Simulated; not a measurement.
Structure: MgZnO2, ordered on the rocksalt lattice (P4/mmm) with 4 atoms a cell, at its r2SCAN minimum. Space group P4/mmm (No. 123), tetragonal; a = 2.999 Å, c = 4.234 Å in the conventional setting, 9.52 Å³ an atom. Mg is surrounded by 6 O at 2.12 Å; O is surrounded by 2 Mg at 2.12 Å and 4 Zn at 2.12 Å; Zn is surrounded by 6 O at 2.12 Å; O is surrounded by 2 Zn at 2.12 Å and 4 Mg at 2.12 Å.

```cif
data_structure
_symmetry_space_group_name_H-M 'P4/mmm'
_symmetry_Int_Tables_number 123
_cell_length_a 2.9993
_cell_length_b 2.9993
_cell_length_c 4.2340
_cell_angle_alpha 90.000
_cell_angle_beta 90.000
_cell_angle_gamma 90.000
_cell_volume 38.09
loop_
_atom_site_label
_atom_site_type_symbol
_atom_site_symmetry_multiplicity
_atom_site_Wyckoff_symbol
_atom_site_fract_x
_atom_site_fract_y
_atom_site_fract_z
_atom_site_occupancy
Mg1 Mg 1 a 0.00000 0.00000 0.00000 1
O1 O 1 b 0.00000 0.00000 0.50000 1
Zn1 Zn 1 d 0.50000 0.50000 0.50000 1
O2 O 1 c 0.50000 0.50000 0.00000 1
```

4 runs of the program on this cell differ in the functional (and in the settings that go with it). Levels are in eV from each run's valence top; v1 is the last filled band, c1 the first empty one.

Run A, mean stress +0.2 GPa (compression positive):
```
point     v4     v3     v2     v1    c1     c2
    Γ  -2.75  -1.22  -1.20  -1.20  3.50   9.05
    X  -3.52  -2.49  -1.83  -0.15  9.27   9.41
    M  -2.85  -2.70  -2.70  -2.63  6.41  10.75
    Z  -2.17  -2.17  -1.65  -1.65  7.05   8.55
    R  -1.78  -1.59  -0.15   0.00  7.59   8.04
    A  -3.53  -3.53  -3.04  -2.32  9.32  11.97
```

Run B, mean stress +0.2 GPa (compression positive):
```
point     v4     v3     v2     v1     c1     c2
    Γ  -2.76  -1.21  -1.20  -1.20   4.21   9.81
    X  -3.55  -2.51  -1.85  -0.15  10.03  10.18
    M  -2.86  -2.71  -2.71  -2.64   7.15  11.52
    Z  -2.18  -2.18  -1.66  -1.66   7.82   9.32
    R  -1.79  -1.60  -0.15   0.00   8.33   8.79
    A  -3.55  -3.55  -3.06  -2.34  10.08  12.74
```

Run C, mean stress +6.7 GPa (compression positive):
```
point     v4     v3     v2     v1    c1    c2
    Γ  -2.75  -1.33  -1.30  -1.30  1.66  7.03
    X  -3.35  -2.26  -1.83  -0.14  7.23  7.29
    M  -2.90  -2.68  -2.68  -2.56  4.26  8.76
    Z  -2.27  -2.27  -1.60  -1.60  5.08  6.60
    R  -1.75  -1.55  -0.14   0.00  5.75  6.21
    A  -3.18  -3.18  -2.96  -2.19  7.04  9.84
```

Run D, mean stress 0.0 GPa (compression positive):
```
point     v4     v3     v2     v1    c1     c2
    Γ  -2.82  -1.38  -1.36  -1.36  2.34   7.97
    X  -3.34  -2.33  -1.93  -0.14  8.02   8.10
    M  -2.95  -2.76  -2.76  -2.65  5.05   9.80
    Z  -2.32  -2.32  -1.68  -1.68  5.74   7.43
    R  -1.84  -1.63  -0.14   0.00  6.52   6.99
    A  -3.26  -3.26  -3.04  -2.15  7.84  10.74
```

Task: Match the runs to PBE, r2SCAN, HSE06, PBE0.

Result: A is HSE06, B is PBE0, C is PBE, D is r2SCAN. In order of the gap: PBE 1.66, r2SCAN 2.34, HSE06 3.50, PBE0 4.21 eV.

No spin polarisation and no zero-point or thermal motion; the cell was built from a prototype and may be hypothetical.

The stress of a hybrid is loosely converged in these runs.

The meshes of the hybrids are coarse, so their gaps aren't converged to the digits shown.

Wall times with 4 atoms in the input: PBE band structure, 3.3 s; r2SCAN single point, 6 s; PBE relaxation, 17 s; r2SCAN relaxation, 19 s; HSE06 single point, 52 s; PBE0 single point, 55 s. They ran on 2 threads of Arm Neoverse V1. Launch command: `dft run input.yaml --threads 2 --pin off --max-ram 2211MiB --backend cpu --events-out ev --progress --plain --runs-dir out`. The times give a sense of scale, and aren't a controlled comparison. The hosts were shared, so the times are rough. The program was a development build.
